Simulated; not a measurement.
# Polymorphs of Cd₃TePb₄

All numbers below come from an electronic-structure code, DFT PBE, scalar-relativistic, plane waves, PAW. Settings: cutoff 420 eV, Γ-centred meshes spaced at most about 0.3 Å⁻¹, and about 0.25 Å⁻¹ or finer for metals (2π included), Gaussian smearing. No spin polarisation.

The zero of energy is the elements' standard structures at the same level; no fitted shifts are applied.

These are static total energies at zero pressure. The comparison covers the computed candidates alone. The k mesh leaves some 4 meV/atom of noise in the energy of each metallic cell. Spin–orbit coupling, which can matter for Pb and Te, is left out. The reference form of Te is held partly by dispersion forces, which this level lacks.

Invented guesses were relaxed alike, and ends that match in structure were merged. ΔE counts from the first row. Coordination counts Cd or Pb atoms around Te (for each partner element, those within 1.25 times its shortest distance or 1.15 times the sum of covalent radii, where it is the nearest in units of that sum or under 1.3; the shortest distance is added where it is long for a bond).

| # | reached from | type and space group | atoms | Å³/atom | coordination | ΔE (meV/atom) | gap on mesh (eV) |
| --- | --- | --- | --- | --- | --- | --- | --- |
| 1 | a relaxed cell, shaken at random and relaxed again | Fmm2 (No. 42) | 8 | 29.6 | Te 10 | 0 | 0.00 |
| 2 | random cell | Im-3m (No. 229) | 8 | 29.4 | Te 8 from 3.4 Å | 33 | 0.00 |
| 3 | Ba3SnS4 type (Pm-3m) | Pm-3m (No. 221) | 8 | 31.7 | Te 6 | 52 | 0.00 |
| 4 | random cell | P6mm (No. 183) | 8 | 30.6 | Te 8 | 53 | 0.00 |
| 5 | Pb4Se3S type (P4/mmm) | P4/mmm (No. 123) | 8 | 31.7 | Te 6 | 53 | 0.00 |
| 6 | random cell | P6/mmm (No. 191) | 8 | 30.9 | Te 8 | 55 | 0.00 |
| 7 | random cell | P6/mmm (No. 191) | 8 | 35.3 | Te 6 | 134 | 0.00 |

The lowest: Space group Fmm2 (No. 42), orthorhombic, a = 8.783 Å, b = 10.004 Å, c = 10.795 Å. Cd on a site of symmetry mm2 has 2 Cd at 2.98 Å and 6 Pb at 3.19–3.33 Å; around Cd on a site of symmetry m lie 1 Cd at 2.98 Å, 1 Te at 3.02 Å, 2 Pb at 3.16 Å, 2 Pb at 3.43 Å, 1 Cd at 3.69 Å, 2 Pb at 3.70 Å, 1 Te at 3.94 Å, 1 Cd at 3.98 Å and 2 Pb at 3.98 Å; around Te lie 2 Cd at 3.02 Å, 4 Pb at 3.40 Å, 4 Pb at 3.74–3.88 Å and 2 Cd at 3.94 Å; Pb on a site of symmetry 2 is surrounded by 4 Cd at 3.33–3.43 Å, 2 Te at 3.40 Å, 4 Pb at 3.51–3.58 Å, 2 Cd at 3.98 Å and 2 Pb at 4.39 Å; Pb on a site of symmetry m is surrounded by 3 Cd at 3.16–3.19 Å, 5 Pb at 3.51–3.64 Å, 2 Cd at 3.70 Å and 2 Te at 3.74–3.88 Å. Its energy over the elements is 0.00 eV/atom. The formation energy is too near zero to say whether this cell lies below the elements. An observed structure of this formula, if there is one, may be missing.

```cif
data_structure
_symmetry_space_group_name_H-M 'Fmm2'
_symmetry_Int_Tables_number 42
_cell_length_a 8.7827
_cell_length_b 10.0038
_cell_length_c 10.7946
_cell_angle_alpha 90.000
_cell_angle_beta 90.000
_cell_angle_gamma 90.000
_cell_volume 948.42
loop_
_atom_site_label
_atom_site_type_symbol
_atom_site_symmetry_multiplicity
_atom_site_Wyckoff_symbol
_atom_site_fract_x
_atom_site_fract_y
_atom_site_fract_z
_atom_site_occupancy
Cd1 Cd 4 a 0.00000 0.00000 0.51358 1
Cd2 Cd 8 d 0.20979 0.00000 0.73088 1
Te1 Te 4 a 0.00000 0.00000 0.95290 1
Pb1 Pb 8 b 0.25000 0.25000 0.51589 1
Pb2 Pb 8 c 0.50000 0.18187 0.77030 1
```

The second: Space group Im-3m (No. 229), cubic, a = 7.778 Å. Cd is surrounded by 8 Pb at 3.37 Å, 2 Te at 3.89 Å and 4 Cd at 3.89 Å; Te has 8 Pb at 3.37 Å and 6 Cd at 3.89 Å; Pb is surrounded by 2 Te at 3.37 Å, 6 Cd at 3.37 Å and 6 Pb at 3.89 Å. Counting Cd or Pb atoms around Te, the first has Te 10 and the second has Te 8 from 3.4 Å. Cells relaxed within their symmetry can be saddle points. Some structure types and database cells were kept out of the candidates from the start, so a known form may be missing.
